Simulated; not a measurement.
All numbers below come from DFT PBE, scalar-relativistic, plane waves, PAW. Settings: cutoff 420 eV, Γ-centred meshes spaced at most about 0.3 Å⁻¹, and about 0.25 Å⁻¹ or finer for metals (2π included), Gaussian smearing. No spin polarisation.

Each guess is relaxed in cell and atoms at zero pressure, on a coarse mesh first where it starts far from rest and then on a converged one. The steps can't lower the symmetry of the start, but it can rise. Energies are static (0 K, no zero-point motion).

Two unrelaxed guesses for TeAs3F:

Guess 1.

```cif
data_structure
_symmetry_space_group_name_H-M 'P-6m2'
_symmetry_Int_Tables_number 187
_cell_length_a 4.0104
_cell_length_b 4.0104
_cell_length_c 8.0704
_cell_angle_alpha 90.000
_cell_angle_beta 90.000
_cell_angle_gamma 120.000
_cell_volume 112.41
loop_
_atom_site_label
_atom_site_type_symbol
_atom_site_symmetry_multiplicity
_atom_site_Wyckoff_symbol
_atom_site_fract_x
_atom_site_fract_y
_atom_site_fract_z
_atom_site_occupancy
Te1 Te 1 a 0.00000 0.00000 0.00000 1
As1 As 2 g 0.00000 0.00000 0.68461 1
As2 As 1 f 0.66667 0.33333 0.50000 1
F1 F 1 d 0.33333 0.66667 0.50000 1
```

Guess 2.

```cif
data_structure
_symmetry_space_group_name_H-M 'Pm-3m'
_symmetry_Int_Tables_number 221
_cell_length_a 4.6959
_cell_length_b 4.6959
_cell_length_c 4.6959
_cell_angle_alpha 90.000
_cell_angle_beta 90.000
_cell_angle_gamma 90.000
_cell_volume 103.55
loop_
_atom_site_label
_atom_site_type_symbol
_atom_site_symmetry_multiplicity
_atom_site_Wyckoff_symbol
_atom_site_fract_x
_atom_site_fract_y
_atom_site_fract_z
_atom_site_occupancy
Te1 Te 1 a 0.00000 0.00000 0.00000 1
As1 As 3 c 0.50000 0.00000 0.50000 1
F1 F 1 b 0.50000 0.50000 0.50000 1
```

**Question.** Do they relax into the same structure? If not, which is lower?

**Answer.** No. Guess 1 ends lower, by 0.33 eV/atom. Guess 1: P-6m2 at 22.5 Å³/atom → P-6m2 at 25.6 Å³/atom; Guess 2: Pm-3m at 20.7 Å³/atom → Pm-3m (antiperovskite type) at 20.6 Å³/atom. Counting As or Te atoms around F (for each partner element, those within 1.25 times its shortest distance or 1.15 times the sum of covalent radii, where it is the nearest in units of that sum or under 1.3; a plus sign parts groups by distance over the sum of covalent radii; the shortest distance is added where it exceeds 1.18 times the sum of covalent radii), the end of guess 1 has F 3+6 from 2.5 Å and the end of guess 2 has F 6 from 2.3 Å. End of guess 1. Conventional cell: a = 4.304 Å, c = 7.973 Å. Around Te lie 2 As at 2.64 Å; around As on a site of symmetry 3m lie 1 Te at 2.64 Å, 4 As at 2.70–2.83 Å and 3 F at 2.83 Å; F is surrounded by 3 As at 2.48 Å and 6 As at 2.83 Å (long against the sum of covalent radii); 1 more site not described. End of guess 2. Conventional cell: a = 4.689 Å. Te has 12 As at 3.32 Å; around As lie 2 F at 2.34 Å, 4 Te at 3.32 Å and 8 As at 3.32 Å; around F lie 6 As at 2.34 Å.

Ends held by symmetry can be saddle points. Neither end is the lowest form computed: that has space group P4mm (No. 99) and lies 105 meV/atom below the better end. Even the lowest of the cells shown lies +0.03 eV/atom against the elements. These runs have no spin–orbit coupling, which can matter for Te. Some candidate types were left out of the draw beforehand, so a known form may be missing.
